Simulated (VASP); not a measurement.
Set up this calculation in VASP 6.6.1, as the native input.

```
Task                               : single point
Functional                         : PBE0
Potentials or basis                : VASP PAW PBE potentials, release 64 (B, P)
Cutoff                             : 520 eV
k mesh                             : 6 × 6 × 6
Occupations                        : gaussian, width 0.01 eV
Spin                               : no spin polarisation
Dipole correction                  : no
Exchange at q = 0                  : truncated
Grid for exact exchange (PRECFOCK) : Normal
Further INCAR settings             : ALGO = Normal; EDIFF = 1e-06; NBANDS = 11
```

BP:

```
B P
1.0
     0.00000    2.13947    2.13947
     2.13947    0.00000    2.13947
     2.13947    2.13947    0.00000
B P
1 1
Direct
  0.00000 0.00000 0.00000
  0.25000 0.25000 0.25000
```

The cell was built by a generator and needn't be a form met in nature.

The input as run:

POSCAR

```
BP
1.0
    0.0000000000      2.1394742201      2.1394742201
    2.1394742201      0.0000000000      2.1394742201
    2.1394742201      2.1394742201      0.0000000000
B P
1 1
Direct
    0.0000000000      0.0000000000      0.0000000000
    0.2500000000      0.2500000000      0.2500000000
```

INCAR.step1

```
  PREC = Accurate
  ENCUT = 520
  EDIFF = 1E-5
  ISMEAR = 0
  SIGMA = 0.01
  LREAL = F
  LASPH = T
  NELM = 60
  ALGO = Normal
  ISIF = 2
  LWAVE = T
  LCHARG = F
  NBANDS = 11
  GGA = PE
```

INCAR.step2

```
  PREC = Accurate
  ENCUT = 520
  EDIFF = 1E-6
  ISMEAR = 0
  SIGMA = 0.01
  LREAL = F
  LASPH = T
  NELM = 60
  ALGO = Normal
  ISIF = 2
  LWAVE = F
  LCHARG = F
  GGA = PE
  LHFCALC = T
  AEXX = 0.25
  PRECFOCK = Normal
  HFRCUT = -1
  NBANDS = 11
  ISTART = 1
```

KPOINTS

```
regular mesh
0
Gamma
  6 6 6
```

Potentials or basis: VASP PAW PBE potentials, release 64 (B, P).

Run with:

```sh
$ cat potpaw_PBE.64/B/POTCAR potpaw_PBE.64/P/POTCAR > POTCAR
$ cp INCAR.step1 INCAR
$ mpirun -np 1 vasp_std > vasp.out
$ cp INCAR.step2 INCAR
$ mpirun -np 1 vasp_std > vasp.out
```

Results of the run:

```yaml
Pressure: 38.7 GPa
Band_gap_on_the_k_mesh: 2.39 eV, indirect (least direct gap 5.38 eV)
```

Caveat: the k mesh is coarse (spacing up to 0.42 Å⁻¹), so the values aren't converged, least of all with exact exchange; the pressure on the cell as given is tens of GPa; the PAW data sets were made with another functional, which shifts forces and pressure a little.

Run time: 6.6 min on 1 thread of Intel(R) Xeon(R) Platinum 8259CL CPU @ 2.50GHz (Skylake/Cascade Lake), with other jobs on the host, peak memory 0.14 GiB.
